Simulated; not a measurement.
The calculation used an electronic-structure code, DFT PBE, scalar-relativistic, plane waves, PAW. All cells share a 420 eV cutoff and Γ-centred k meshes spaced at most about 0.3 Å⁻¹ (about 0.25 or finer for metals, 2π included). Collinear spin in cells that started with moments and kept them past the coarse steps, no spin elsewhere.

Temperature and zero-point effects are left out.

Two forms of GdTa₃O were relaxed alike.

A. (site moments Gd 7.0 μB)

```cif
data_structure
_symmetry_space_group_name_H-M 'Pm-3m'
_symmetry_Int_Tables_number 221
_cell_length_a 4.4218
_cell_length_b 4.4218
_cell_length_c 4.4218
_cell_angle_alpha 90.000
_cell_angle_beta 90.000
_cell_angle_gamma 90.000
_cell_volume 86.46
loop_
_atom_site_label
_atom_site_type_symbol
_atom_site_symmetry_multiplicity
_atom_site_Wyckoff_symbol
_atom_site_fract_x
_atom_site_fract_y
_atom_site_fract_z
_atom_site_occupancy
Gd1 Gd 1 a 0.00000 0.00000 0.00000 1
Ta1 Ta 3 c 0.50000 0.50000 0.00000 1
O1 O 1 b 0.50000 0.50000 0.50000 1
```

B. (site moments Gd 6.7 μB)

```cif
data_structure
_symmetry_space_group_name_H-M 'P-6m2'
_symmetry_Int_Tables_number 187
_cell_length_a 3.7320
_cell_length_b 3.7320
_cell_length_c 9.2307
_cell_angle_alpha 90.000
_cell_angle_beta 90.000
_cell_angle_gamma 120.000
_cell_volume 111.34
loop_
_atom_site_label
_atom_site_type_symbol
_atom_site_symmetry_multiplicity
_atom_site_Wyckoff_symbol
_atom_site_fract_x
_atom_site_fract_y
_atom_site_fract_z
_atom_site_occupancy
Gd1 Gd 1 a 0.00000 0.00000 0.00000 1
Ta1 Ta 2 i 0.66667 0.33333 0.33294 1
Ta2 Ta 1 b 0.00000 0.00000 0.50000 1
O1 O 1 c 0.33333 0.66667 0.00000 1
```

Question: Which would you expect to be lower, and how large is the difference?

Answer: A is lower, by 291 meV/atom. A has the antiperovskite type, space group Pm-3m (No. 221), 17.3 Å³/atom and no gap on its mesh; B has space group P-6m2 (No. 187), 22.3 Å³/atom and no gap. Counting Gd or Ta atoms around O (for each partner element, those within 1.25 times its shortest distance or 1.15 times the sum of covalent radii, where it is the nearest in units of that sum or under 1.3), A has O 6 and B has O 3. The denser one is the lower, and pressure would at first widen the difference. Both come from invented guesses.

These runs have no spin–orbit coupling, which can matter for Ta. The 4f shell of Gd is treated without a Hubbard U, which places its levels poorly. Another magnetic order may lie lower. Cells relaxed within their symmetry can be saddle points.

Of two of the runs behind this (PBE cell relaxation; inputs of 5 atoms), the shorter took 64 s of wall time and the longer 3.4 min, on one thread of Intel Xeon Platinum 8259CL (Skylake/Cascade Lake). Launch command: `dft run input.yaml --threads 1 --pin off --max-ram 2560MiB --backend cpu --events-out ev --progress --plain --runs-dir out`. The hosts were shared, so the times are rough. The program was a development build.
